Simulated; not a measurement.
Free-standing sheet of GdP, relaxed with PBE+U+D3(BJ):

```xyz
2
Lattice="4.6068 0.0000 0.0000 -2.3034 3.9896 0.0000 0.0000 0.0000 28.0000" Properties=species:S:1:pos:R:3 pbc="T T F"
Gd    0.0000    2.6598   13.9997
P     2.3034    1.3299   14.0003
```

All runs: unnamed code, plane waves and PAW. First level: PBE+U+D3(BJ), scalar-relativistic. Cutoff 420 eV; k points 9×9×1 on the computed 2-atom cell (Γ-centred); Gaussian smearing, width 0.02 eV; U_eff Gd 6.00 eV on the f shells (Löwdin-orthogonalised atomic orbitals); collinear spin with starting moments 7.7 0.0 μB. The sheet is isolated along c (Coulomb cut-off).

```
Band gap on the sampled k points                  : 1.33 eV
Least direct gap                                  : 1.68 eV
Ionisation potential from the Kohn-Sham band edge : 4.21 eV
Electron affinity from the Kohn-Sham band edge    : 2.88 eV
Nature of the gap                                 : between opposite spins; within one spin it is 1.44 eV (up) and 1.64 eV (down) at most
Moment                                            : 7.00 μB per cell
```

Problem. What does PBE+U+D3(BJ) with spin-orbit coupling give at the same atoms (9×9×1 mesh, 420 eV, moments along c)?

Solution. Band gap on the sampled k points 1.29 eV; least direct gap 1.61 eV; ionisation potential from the Kohn-Sham band edge 4.17 eV; electron affinity from the Kohn-Sham band edge 2.88 eV.

The easy axis wasn't searched, and levels with spin-orbit coupling depend on the moments' direction.

The sheet is a generated trial structure of the honeycomb type, which may not exist.

Spin-orbit coupling narrows the gap by 0.04 eV: against the vacuum the valence top moves by +0.04 eV and the conduction bottom by 0.00 eV.

Wall time of the runs with 2 atoms in the input: PBE+U+D3(BJ) single point, 47 s; PBE+U+D3(BJ) single point with spin-orbit coupling, 2.2 min. They ran on 4 threads of Arm Neoverse V2. Launch command: `dft run input.yaml --threads 4 --pin off --max-ram 10240MiB --backend cpu --events-out ev --progress --plain --runs-dir out`. This isn't a like-for-like benchmark. The hosts were shared with other jobs. The program was a development build.
